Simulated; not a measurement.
Below is a relaxed structure of ZrN. The cell was found from a structure generator's guess, not taken from experiment.

Method: DFT PBE, scalar-relativistic, plane waves, PAW. Cutoff 420 eV, Γ-centred mesh, Gaussian smearing, no spin polarisation.

```cif
data_structure
_symmetry_space_group_name_H-M 'P 1'
_symmetry_Int_Tables_number 1
_cell_length_a 5.9113
_cell_length_b 5.9113
_cell_length_c 5.9113
_cell_angle_alpha 150.601
_cell_angle_beta 150.601
_cell_angle_gamma 42.059
_cell_volume 49.66
loop_
_atom_site_label
_atom_site_type_symbol
_atom_site_fract_x
_atom_site_fract_y
_atom_site_fract_z
_atom_site_occupancy
Zr1 Zr 0.04531 0.04531 0.00000 1
Zr2 Zr 0.79531 0.29531 0.50000 1
N1 N 0.45469 0.45469 0.00000 1
N2 N 0.20469 0.70469 0.50000 1
```

Energies over the elements count from the elements' standard structures at the same level (N₂ as a molecule), with no fitted energy shifts.

(1) What space group does it have?

(2) How far does it lie from the elements in energy?

(3) Is it a metal?

(4) From what recipe could a structure generator have reached it?

## Answers

(1) I4_1md (No. 109). Conventional cell: a = 3.000 Å, c = 11.035 Å. Zr is surrounded by 6 N at 2.31–2.35 Å and 8 Zr at 3.00–3.14 Å; N has 6 Zr at 2.31–2.35 Å.

(2) −1.30 eV/atom. A negative formation energy is needed for stability but isn't enough: competing phases decide.

(3) Yes, bands cross the Fermi level on the 22×22×22 mesh.

(4) One such recipe: 6-connected net, two elements alternating (I4_1md, No. 109). Other recipes can lead to the same cell.

The last run used a 22×22×22 mesh for its 4-atom cell and Gaussian smearing of 0.10 eV. The cell is a metal run without spin; a magnetic state may lie lower. A structure relaxed within its symmetry needn't be a true minimum.

Wall times with 4 atoms in the input, where recorded: PBE single point (2 runs), 7.1 to 26 s each; PBE cell relaxation (2 runs), 64 s to 9.5 min each. They ran on one thread of Arm Neoverse V2. Launch command: `dft run input.yaml --threads 1 --pin off --max-ram 2560MiB --backend cpu --events-out ev --progress --plain --runs-dir out`. This isn't a like-for-like benchmark. The hosts were shared, so the times are rough. The program was a development build.
